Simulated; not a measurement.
## Relaxing tin (simple cubic)

Theory: DFT, RPBE, plane waves (420 eV) with PAW, scalar-relativistic. (PAW data from PBE, frozen cores regenerated.)

k-point mesh 10×10×10, Fermi-Dirac smearing 0.1 eV, no spin polarisation. Cell and atoms relax.

Starting structure:

```xyz
1
Lattice="3.1168 0.0000 0.0000 0.0000 3.1168 0.0000 0.0000 0.0000 3.1168" Properties=species:S:1:pos:R:3 pbc="T T T"
Sn    0.0000    0.0000    0.0000
```

Question: What cell does the relaxation end in?

Answer: Pm-3m with a = 3.114 Å; 30.21 Å³ per atom against 30.28 at the start (-0.2 %).

Question: How much energy does the relaxation gain?

Answer: 0.0 meV per atom.

Path of the relaxation (the plane waves are chosen anew near the end, which can shift the energy a little):

| step | E − E(final) (meV/atom) | V (Å³/atom) | P (GPa) | max force (eV/Å) |
| --- | --- | --- | --- | --- |
| 0 | 0.02 | 30.278 | -0.09 | 0.000 |
| 1 | -0.01 | 30.209 | 0.01 | 0.000 |
| 2 | 0.00 | 30.209 | 0.01 | 0.000 |

The RPBE relaxation behind this needed 1.7 s of wall time on 2 threads of Arm Neoverse V2. The host was shared, so the time is rough. The program was a development build.
